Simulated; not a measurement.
Phonon dispersion of La₂S₃

The calculation used DFT PBE, scalar-relativistic, plane waves, PAW. Settings: 420 eV plane-wave cutoff, Γ-centred 6×6×4 mesh, fixed occupations. No spin polarisation. Phonons by linear response, acoustic sum rule imposed.

The cell, relaxed at this level:
```xyz
5
Lattice="4.6537 0.0000 0.0000 -2.3269 4.0302 0.0000 0.0000 0.0000 7.1682" Properties=species:S:1:pos:R:3 pbc="T T T"
La    0.0000    2.6868    1.7234
La    2.3269    1.3434    5.4449
S     0.0000    2.6868    4.6407
S     2.3269    1.3434    2.5275
S     0.0000    0.0000    0.0000
```

It was reached by relaxing an invented guess, and it needn't be the stable form of this composition. The q mesh is coarse, so values between its points are rough.

Force constants from linear response on a 2×2×1 q mesh.

Task: Is the structure dynamically stable on this mesh?

Result: Yes, on this mesh: no mode is imaginary.

Task: Give the frequencies (cm⁻¹; i marks imaginary ones) at the irreducible q points, in fractions of the reciprocal vectors, the Γ row without the LO field.

Result:
```
                 q  star                                              frequencies
 0.000 0.000 0.000     1      0 0 0 74 74 127 133 133 147 227 234 238 238 257 257
0.000 -0.500 0.000     3  49 73 76 79 107 134 141 145 176 187 215 224 259 281 286
```

Timing: the PBE phonon run behind this took 6.2 min of wall time on one thread of Arm Neoverse V2, with a peak memory of 1.1 GiB. The command was `dft run input.yaml --threads 1 --pin off --max-ram 2560MiB --backend cpu --events-out ev --progress --plain --runs-dir out`. The host was shared, so the time is rough. The program was a development build.
